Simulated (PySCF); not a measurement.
Molecule: C2H6, in a box.

```
C H
1.0
    12.00000    0.00000    0.00000
     0.00000   12.00000    0.00000
     0.00000    0.00000   12.00000
C H
2 6
Cartesian
  5.6862 6.1532 5.3615
  6.3398 5.8888 6.7065
  6.0835 5.4913 4.5881
  4.6059 5.9953 5.4050
  5.8544 7.1812 5.0316
  5.9426 6.5506 7.4799
  7.4201 6.0466 6.6629
  6.1715 4.8608 7.0365
```

Program: PySCF 2.14.0. Alike in all runs: task atomic charges; potentials or basis cc-pvdz (all-electron); no spin polarisation; cell as given; k mesh 1 × 1 × 1; smearing fixed.

Task: Order these runs on this cell by their band gap on the k mesh, lowest first.
A. level PBE0+D3(OP); three-body dispersion term no; exxdiv ewald
B. level RPBE
C. level LC-wPBE+D3(BJ); three-body dispersion term no; exxdiv ewald
D. level CAM-B3LYP+D3; three-body dispersion term no; exxdiv ewald

Result: B (9.29 eV), A (11.69 eV), D (14.00 eV), C (16.89 eV).

Caveats: this is a molecule in a periodic box at the Γ point, so its band gap is the HOMO-LUMO gap; the basis of atomic orbitals isn't converged, which shifts pressures, moduli and gaps.

Runs at the PBE level aren't shown here.

Timing: 4 timed runs behind this (inputs of 8 atoms) took 9.5 to 62 s of wall time each, on 2 threads of Intel Xeon at 2.7 GHz. The hosts were shared with other jobs, which can slow a run.
